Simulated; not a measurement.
**WSSe (Janus 2H monolayer) under strain**

A free-standing Janus 2H monolayer of WSSe, relaxed with r2SCAN in a PAW code. The sheet's in-plane cell has a = 3.247 Å, b = 3.247 Å (γ = 120.0°), and its outermost atoms lie 3.22 Å apart along the normal. W is surrounded by 3 S at 2.42 Å and 3 Se at 2.53 Å; S is surrounded by 3 W at 2.42 Å; Se is surrounded by 3 W at 2.53 Å.

The axes x, y and z are those of this cell:
```
CELL_PARAMETERS angstrom
3.24672 0.00000 0.00000
-1.62336 2.81174 0.00000
0.00000 0.00000 31.03517
ATOMIC_POSITIONS crystal
W 0.33333 0.66667 0.29180
S 0.66667 0.33333 0.34097
Se 0.66667 0.33333 0.23721
```
Two periodic directions, a and b.

Unstrained: The PBE gap is direct at K: 1.682 eV. r2SCAN gives an indirect gap of 1.795 eV, from Γ to K; the least direct gap is 1.797 eV at K. Least and direct gap differ so little that the kind isn't settled. With HSE06 the gap is 2.153 eV and direct, at K. Meshes: PBE 12×12×1, r2SCAN 12×12×1, HSE06 6×6×1. Strains are changes of length per length. After each strain the atoms were relaxed again with r2SCAN within the symmetry that the strain leaves, so tilts or polar shifts that break it weren't tested; points keep the names that they have in the unstrained zone. No spin polarisation and no zero-point or thermal motion; the cell was built from a prototype and may be hypothetical.

Changes of the least gap in eV (an overlap counts as a negative gap):
```csv
strain,area change (%),space group,PBE,r2SCAN,HSE06,"energy rise, r2SCAN (meV/atom)"
in-plane biaxial -1.0 %,-2.0,–,+0.135,+0.142,+0.158,3.3
uniaxial -1.5 % along y,-1.5,–,+0.098,+0.104,+0.115,3.1
in-plane biaxial -3.0 %,-5.9,–,+0.037,+0.092,+0.128,31.2
```

In-plane biaxial -1.0 %. r2SCAN: the gap goes from 1.795 to 1.937 eV (+0.142 eV); the edges move from Γ → K to K; least and direct gap lie within 0.04 eV, so its kind isn't settled. HSE06: the gap goes from 2.153 to 2.311 eV (+0.158 eV). Stress change with r2SCAN, compression positive: xx +1.79, yy +1.79 N/m. For HSE06, dE_g/d ln A = -7.8 eV over this step.

Uniaxial -1.5 % along y, other directions held. HSE06: the gap goes from 2.153 to 2.268 eV (+0.115 eV); least and direct gap lie within 0.04 eV, so its kind isn't settled. Stress change with r2SCAN, compression positive: xx +0.47, yy +2.24 N/m.

In-plane biaxial -3.0 %. HSE06: the gap goes from 2.153 to 2.281 eV (+0.128 eV); it turns from direct (K) to indirect (K → Γ–K (0.52)). Stress change with r2SCAN, compression positive: xx +5.85, yy +5.85 N/m.

No spin-orbit coupling is included; it can move band edges with weight on the heavy atoms by tenths of an eV.

Where an edge lies off the special points, it is a point of the mesh or the k point where a search put PBE's edge or least direct gap, reused for the other functionals, whose own edges may lie a little apart.

The meshes of the hybrids are coarse, so their gaps aren't converged to the digits shown.

Wall time of the runs with 3 atoms in the input: PBE single point (4 runs), 8.2 to 20 s each; r2SCAN single point (4 runs), 19 to 46 s each; HSE06 single point (4 runs), 3 to 7.3 min each. They ran on 4 threads of Intel Xeon at 2.5 GHz (Skylake/Cascade Lake). Launch command: `dft run input.yaml --threads 4 --pin off --max-ram 5529MiB --backend cpu --events-out ev --progress --plain --runs-dir out`. Each time covers all that its run computed. The hosts were shared with other jobs. The program was a development build.
